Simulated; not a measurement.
input.yaml

```yaml
crystal:
  lattice:
    - [1.8907949362, 1.0916509654, 3.3671899136]
    - [-1.8907949362, 1.0916509654, 3.3671899136]
    - [0.0, -2.1833019308, 3.3671899136]
  atoms:
    - { symbol: As, position: [0.7698630833, 0.7698630833, 0.7698630833] }
    - { symbol: As, position: [0.2301369167, 0.2301369167, 0.2301369167] }
hamiltonian:
  xc: pbesol
  pseudopotentials:
    kind: paw_fr
    paw:
      As: "pseudopotentials/As.paw"
basis:
  ecutwfc: 420
  fft_grid_basis: typed
kpoints:
  mp_grid: { grid: [10, 10, 10], shift: [0, 0, 0] }
magnetization:
  noncollinear: true
  spin_orbit: true
scf:
  occupations: { method: fermi_dirac, width: 0.1 }
```

and its output:

```
Warning: the record states the generating functional pbe (its physics header spells it `PBE`), which answers neither for hamiltonian.xc's functional nor for the pbesol family's — results may be inconsistent (PPs are generated against a specific XC)
Engine: dft, aarch64-unknown-linux-gnu
Pseudopotentials: kind: paw_fr
Pseudopotential: As, paw_fr, valence charge 15, recommended cutoff 420 eV (normal) 
Functional definition: PBEsol
  exchange = pbesol_x
  correlation = pbesol_c
non-collinear run that drives no moment, with spin-orbit: no starting moment large enough to seed its density (crystal.atoms[].spin), no starting occupations that ask for one, no magnetisation constraint and no magnetic field, so the semilocal B_xc is pinned to zero
Crystal: 2 atoms, lattice volume = 41.701 Å³
Basis set: ecut = 420 eV, 821 PW (Γ)
Bands: 38, of which v1, the nominal top of the filled ones, is band 30 counted from 1 (29 counted from 0)
Symmetry: 12 space group operations + 12 with time reversal
Magnetic group: BNS 166.98 (UNI 1328), of the structure as read, at distance tolerance 3.5e-5 Å
k-points: 116 of 1000
Projection manifold: j_resolved (fully-relativistic pseudo-atomic orbitals)
Non-local potential: As, projectors of the file, l = 0: 2, l = 1: 4, l = 2: 6, l = 3: 2
PAW form: soft (Blöchl's): semilocal exchange-correlation on the pseudo side does not see the compensation charge
PAW frozen core: As, regenerated for the run's functional, and the local potential with it (the file was generated under x = pbe(κ = 0.804, μ = 0.2195149727645171), c = pbe(β = 0.06672455060314922))
PAW one-centre angular grid: As, 590 points (default); XC on 64 Gauss nodes
Initial density: superposition of atomic densities (chi_scale 0.1, normalization cell)
Initial wavefunctions: pseudopotential atomic-orbital guess
Functional: x = pbesol(κ = 0.804, μ = 0.12345679012345678), c = pbesol(β = 0.046)
SCF iter   1: F=—  HF=-9626.310830 eV  |F-HF|=—  |Δ(HF+E_count)|=         —  Δρ=2.25e-2  dr2=1.31e-1  dr2_m=0.00e0 (ungated)  ethr=3.10e-3  |M|=0.00e0 ∫|m|=0.00e0 μB  |m|>n=0.0e0 m-floor=0.0e0 τ_xc=0.0e0  β_m=0.30  ⟨swp⟩=7.4  Hψ=10033  notcnv=0  defer=10
spin=Noncollinear: Kerker preconditioning applied to the charge; magnetization (m_x, m_y, m_z) channels mix plain (no charge-response kernel on spin).
SCF iter   2: F=—  HF=-9626.305610 eV  |F-HF|=—  |Δ(HF+E_count)|=   5.22e-3  Δρ=1.75e-2  dr2=8.12e-2  dr2_m=0.00e0 (ungated)  ethr=4.37e-4  |M|=0.00e0 ∫|m|=0.00e0 μB  |m|>n=0.0e0 m-floor=0.0e0 τ_xc=0.0e0  β_m=0.63  ⟨swp⟩=1.0  Hψ=2668  notcnv=0  defer=18
SCF iter   3: F=—  HF=-9626.296456 eV  |F-HF|=—  |Δ(HF+E_count)|=   9.15e-3  Δρ=1.94e-3  dr2=2.29e-3  dr2_m=0.00e0 (ungated)  ethr=2.71e-4  |M|=0.00e0 ∫|m|=0.00e0 μB  |m|>n=0.0e0 m-floor=0.0e0 τ_xc=0.0e0  β_m=0.73  ⟨swp⟩=2.0  Hψ=2507  notcnv=0  defer=18
SCF iter   4: F=—  HF=-9626.296295 eV  |F-HF|=—  |Δ(HF+E_count)|=   1.61e-4  Δρ=9.84e-4  dr2=5.11e-4  dr2_m=0.00e0 (ungated)  ethr=7.63e-6  |M|=0.00e0 ∫|m|=0.00e0 μB  |m|>n=0.0e0 m-floor=0.0e0 τ_xc=0.0e0  β_m=0.76  ⟨swp⟩=2.0  Hψ=3891  notcnv=0  defer=18
SCF iter   5: F=—  HF=-9626.296337 eV  |F-HF|=—  |Δ(HF+E_count)|=   4.25e-5  Δρ=5.01e-4  dr2=1.23e-4  dr2_m=0.00e0 (ungated)  ethr=1.70e-6  |M|=0.00e0 ∫|m|=0.00e0 μB  |m|>n=0.0e0 m-floor=0.0e0 τ_xc=0.0e0  β_m=0.88  ⟨swp⟩=2.3  Hψ=3905  notcnv=0  defer=18
SCF iter   6: F=—  HF=-9626.296370 eV  |F-HF|=—  |Δ(HF+E_count)|=   3.28e-5  Δρ=7.58e-5  dr2=2.53e-6  dr2_m=0.00e0 (ungated)  ethr=4.08e-7  |M|=0.00e0 ∫|m|=0.00e0 μB  |m|>n=0.0e0 m-floor=0.0e0 τ_xc=0.0e0  β_m=0.94  ⟨swp⟩=2.0  Hψ=2730  notcnv=0  defer=18
SCF iter   7: F=—  HF=-9626.296370 eV  |F-HF|=—  |Δ(HF+E_count)|=   3.27e-7  Δρ=1.25e-5  dr2=4.83e-8  dr2_m=0.00e0 (ungated)  ethr=3.33e-10  |M|=0.00e0 ∫|m|=0.00e0 μB  |m|>n=0.0e0 m-floor=0.0e0 τ_xc=0.0e0  β_m=0.97  ⟨swp⟩=1.0  Hψ=6565  notcnv=0
SCF iter   8: F=-9626.296370 eV  HF=-9626.296370 eV  |F-HF|=9.28e-11  |Δ(HF+E_count)|=   2.80e-8  Δρ=2.19e-6  dr2=2.50e-9  dr2_m=0.00e0 (ungated)  ethr=1.61e-10  |M|=0.00e0 ∫|m|=0.00e0 μB  |m|>n=0.0e0 m-floor=0.0e0 τ_xc=0.0e0  ⟨swp⟩=1.0  Hψ=5702  notcnv=0
SCF 1 converged in 8 iterations: F = -9626.296370 eV  dr2 = 2.50e-9
SCF converged after 8 iterations
Magnetization: |M| = 0.0000 μB,  M = (+0.0000, +0.0000, +0.0000) μB
Absolute magnetization: 0.0000 μB (∫|m|)
  site 0: m = (+0.0000, +0.0000, +0.0000) μB, |m| = 0.0000 μB  (R = 1.04 Å)
  site 1: m = (+0.0000, +0.0000, +0.0000) μB, |m| = 0.0000 μB  (R = 1.04 Å)
Free energy (F): -9626.296370 eV
Harris-Foulkes:  -9626.296370 eV  (|F-HF|=9.28e-11)
Internal energy: -9626.290281 eV  (E = F + TS)
E sigma→0 (E₀):  -9626.293325 eV
Entropy (-TS):   -0.006088 eV (-3.044 meV/atom)
Fermi energy:    11.097486 eV
--- Per-component energies (eV) ---
  E_band       = -457.022237
  E_kinetic    = 205.501853
  E_local      = -3256.181091  (includes V_loc(G=0)·N_el)
  E_nonlocal   = -1336.140169
  E_hartree    = 1812.612397
  E_xc         = -157.664968
  E_vxc        = -158.753880  (∫ρ·V_xc dr)
  E_paw        = -3585.690525  (= ΣΔE_a)
  E_vpaw       = 463.325467  (= ΣTr[D̂ρ^β])
  E_aug_tail   = 0.000015  (compensation charges beyond the density's cutoff)
  E_ewald      = -3310.667604
  E_core_change = 1.939811  (= ΣΔE_core)
  E_smearing   = -0.006088  (= −TS)
  E_closure    = 0.000000  (closes the sum)
  Σ components = -9626.296370   (vs F -9626.296370, Δ=0.00e0)
```

Cost: a run of the calculation behind this (2 atoms in its input) took 11 s of wall time on 4 threads (processor not recorded). The program was a development build.
